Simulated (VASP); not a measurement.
# GaP: convergence, charges projected on sites

GaP, F-43m (no. 216), 2 atoms in the cell. R2SCAN, site projections; PAW potentials Ga_d, P (PBE set). VASP 6.6.1.

Wanted: projected electrons within 0.01 e.

Projected electrons: the deviation is the largest of any single atom's charge.

POSCAR:
```
GaP
1.0
    0.0000000000      2.7252500000      2.7252500000
    2.7252500000      0.0000000000      2.7252500000
    2.7252500000      2.7252500000      0.0000000000
Ga P
1 1
Direct
    0.0000000000      0.0000000000      0.0000000000
    0.7500000000      0.7500000000      0.7500000000
```

The series start from Cutoff ENCUT (eV): 500; k mesh: 7 × 7 × 7; PREC: Accurate. Each series keeps the choices made before it, and each single choice may use up half of a tolerance. Times cover all steps of a run.

## Cutoff ENCUT (eV)

| Cutoff ENCUT (eV) | Projected electrons, largest deviation (e) | Time (s) |
|---|---|---|
| 300 | 0.004 | 24 |
| 400 | 0.001 | 47 |
| 500 | 0.002 | 52 |
| 700 (reference) | 0.000 | 72 |

Chosen: 300, the loosest value from which every tighter one stays within half of the tolerance.

## k mesh

| k mesh | Projected electrons, largest deviation (e) | Time (s) |
|---|---|---|
| 3 × 3 × 3 | 0.027 | 17 |
| 5 × 5 × 5 | 0.006 | 23 |
| 7 × 7 × 7 | 0.001 | 24 |
| 9 × 9 × 9 | 0.001 | 32 |
| 12 × 12 × 12 (reference) | 0.000 | 52 |

Chosen: 7 × 7 × 7.

## PREC

| PREC | Projected electrons, largest deviation (e) | Time (s) |
|---|---|---|
| Accurate | 0.000 | 24 |
| Normal | 0.001 | 18 |
| Single | 0.001 | 28 |

Chosen: Accurate; no other choice that stays within half of the tolerance saves 30 % of the time.

## All choices together

| Input | Projected electrons, largest deviation (e) | Time (s) |
|---|---|---|
| program defaults, k points 0.5 per Å apart (naive) | 0.018 | 5.1 |
| chosen settings | 0.005 | 24 |
| reference settings throughout | 0.000 | 197 |

The tolerance is met.

## The input

INCAR.step1:
```
PREC = Accurate
ENCUT = 300
EDIFF = 1E-6
ISMEAR = 0
SIGMA = 0.02
LASPH = True
LREAL = False
ALGO = Normal
NELM = 120
LWAVE = True
LCHARG = False
NBANDS = 16
KPAR = 2
METAGGA = R2SCAN
LMIXTAU = True
```

INCAR.step2, as INCAR.step1 but for:
```
- ALGO = Normal
- NELM = 120
- LWAVE = True
+ ALGO = None
+ NELM = 1
+ ISTART = 1
+ LWAVE = False
+ LORBIT = 11
```

INCAR.step3, as INCAR.step2 but for:
```
- LORBIT = 11
+ LORBIT = 1
+ RWIGS = 1.220 1.070
```

KPOINTS:
```
Automatic mesh
0
Gamma
  7 7 7
  0 0 0
```

Commands (each step's output is kept before the next begins):
```
cat potpaw_PBE.64/Ga_d/POTCAR potpaw_PBE.64/P/POTCAR > POTCAR
cp INCAR.step1 INCAR
mpirun -np 2 vasp_std > vasp.out
cp INCAR.step2 INCAR
mpirun -np 2 vasp_std > vasp.out
cp INCAR.step3 INCAR
mpirun -np 2 vasp_std > vasp.out
```

Limits: no moments are computed without spin; projected charges hang on the spheres or projectors and don't add up to the electrons in the cell.

The chosen input took VASP 6.6.1 24 s on 2 cores (Intel Xeon Platinum 8259CL @ 2.50GHz (Skylake/Cascade Lake)), a shared host.
